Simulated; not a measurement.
**AgGeCl$_{3}$, a known structure type with other elements, at an estimated volume**

```xyz
10
Lattice="7.5002 0.0000 0.0000 0.0000 6.5171 0.0000 -1.5321 0.0000 5.2259" Properties=species:S:1:pos:R:3 pbc="T T T"
Ge    0.7907    1.6293    0.3857
Ge    5.1774    4.8879    4.8402
Cl   -0.0938    1.6293    3.5332
Cl    6.0619    4.8879    1.6927
Cl    2.1371    0.0404    0.9814
Cl    3.8310    3.2990    4.2444
Cl    3.8310    6.4767    4.2444
Cl    2.1371    3.2182    0.9814
Ag    4.7939    1.6293    1.7021
Ag    1.1742    4.8879    3.5238
```

Single point with r2SCAN, no spin polarisation. Cutoff 500 eV, PAW datasets, 4×4×5 Γ-centred k mesh, fermi-dirac filling (width 0.1 eV).

What is the band gap?

The gap is 2.24 eV, indirect (the least direct gap found is 2.65 eV).

Which element gives electrons and which takes them?

Bader charges in e: Ag +0.71, Ge +1.13, Cl -0.61. In the mean Ge gives up most and Cl takes most.

Describe some of the short contacts.

Ge–Cl at 2.17 Å: least valence density 0.69 e/Å³ and ELF 0.41 there. Ag–Cl at 3.18 Å: least valence density 0.10 e/Å³ and ELF 0.05 there. Ag–Ge at 3.74 Å: least valence density 0.05 e/Å³ and ELF 0.06 there. These are pseudo-fields; inside the PAW spheres they differ from the all-electron ones.

What does the stress say?

The pressure is 3.5 GPa (compression positive), so with the atoms held at these fractions the cell would first expand; the forces are large, so a full relaxation may end otherwise. The principal stresses 1.5, 4.1, 5.0 GPa differ, so its shape would change too.

What is the formation energy?

-0.59 eV an atom against the elements' usual phases (free molecules for gases, crystals otherwise, with no correction for O₂ or N₂), so it is bound against them; other compounds may still compete. Relaxing would lower it.

What is the character of the valence top and the conduction bottom?

Within 0.7 eV of the edges, the states project mainly on Cl p (42 %), Ge s (29 %) and Ge p (23 %) below the gap and on Ag s (77 %) and Cl p (13 %) above it.

Which atom feels the largest force, and which way?

The largest is on Ge1 (and as large on other atoms): 2.80 eV/Å, components (-2.74, 0.00, 0.59). It makes 123° with the line to a nearest neighbour, Cl5 at 2.17 Å.

Origin: a known structure type with other elements, at an estimated volume, so it need not be a known compound. Caveats: atoms or cell far from equilibrium.

The run behind this (10 atoms in its input) took 1.9 min (wall time) on one thread (processor not recorded). The program was a development build.
